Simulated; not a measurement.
## SbRh: all-electron results

```
Rh Sb
1.0
     0.00000    2.71199    2.71199
     2.71199    0.00000    2.71199
     2.71199    2.71199    0.00000
Rh Sb
1 1
Direct
  0.00000 0.00000 0.00000
  0.50000 0.50000 0.50000
```

Atoms are numbered in the order listed.

The structure comes from a relaxation in the same program, started in the rocksalt type, and has space group Fm-3m. Whether it is a known phase or the ground state wasn't checked.

Spin–orbit coupling is left out, though it moves levels of the heavy atoms by tenths of an eV or more.

All numbers are computed: DFT, PBE, all-electron LAPW, scalar-relativistic; DFT, PBE, PAW with the program's default frozen-core files, scalar-relativistic.

For LAPW: a Γ-centred 12×12×12 k mesh, Fermi–Dirac smearing of 0.08 eV, basis error target 0.25 meV/atom, no spin polarisation. PAW takes a cutoff of 420 eV at this cell. The runs share mesh, smearing and spin set-up. Values come from LAPW unless marked.

```yaml
Band_gap: "none: bands cross the Fermi level, a metal"
Density_of_states_at_the_Fermi_level_0.2_eV_bin: 1.57 states/eV per cell
Löwdin_charges_with_0.11_e_of_the_cell_spilling_out_of_the_atomic_basis_so_their_sizes_and_signs_hang_on_that_basis: Rh1 -0.08, Sb2 0.19 e
Bader_charges_from_the_PAW_run: Rh1 -0.47, Sb2 +0.47 e
Volume_per_atom: 19.95 Å³
Pressure_at_this_cell: -0.01 GPa
```

Timing: of two timed runs behind this (inputs of 2 atoms), the shorter needed 8.7 s of wall time and the longer 11 s, on one thread (processor not recorded). The program was a development build.
